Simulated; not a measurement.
Notes on CaC$_{2}$

```yaml
crystal:
  lattice:
    - [3.41845, 2.16791, 0.00000]
    - [3.41845, -2.16791, 0.00000]
    - [2.20731, 0.00000, -7.12188]
  atoms:
    - { symbol: C, position: [0.44300, 0.11300, 0.93900] }
    - { symbol: C, position: [0.88700, 0.55700, 0.56100] }
    - { symbol: C, position: [0.55700, 0.88700, 0.06100] }
    - { symbol: C, position: [0.11300, 0.44300, 0.43900] }
    - { symbol: Ca, position: [0.18330, 0.81670, 0.75000] }
    - { symbol: Ca, position: [0.81670, 0.18330, 0.25000] }
```

Single point with PBE, no spin polarisation. Cutoff 420 eV, PAW datasets, 7×7×4 Γ-centred k mesh, fermi-dirac filling (width 0.1 eV).

- Electronic structure: The gap is 2.56 eV, indirect (the least direct gap found is 3.12 eV).
- Forces: The largest is on C1 (and as large on other atoms): 12.58 eV/Å, components (1.15, -8.31, 9.38). It makes 179° with the line to a nearest neighbour, C3 at 1.15 Å, pointing away from it.
- Stress: The pressure is 9.7 GPa (compression positive), so with the atoms held at these fractions the cell would first expand; the forces are large, so a full relaxation may end otherwise. The principal stresses -4.6, 11.0, 22.6 GPa differ, so its shape would change too.
- Formation energy: 0.25 eV an atom against the elements' usual phases (free molecules for gases, crystals otherwise, with no correction for O₂ or N₂), so at this geometry it isn't bound against them. Relaxing would lower it.

Origin: a known structure type with other elements, at an estimated volume, so it need not be a known compound. Caveats: atoms or cell far from equilibrium.

Time and hardware: the run behind this (6 atoms in its input) took 2.5 min on one thread (processor not recorded). The program was a development build.
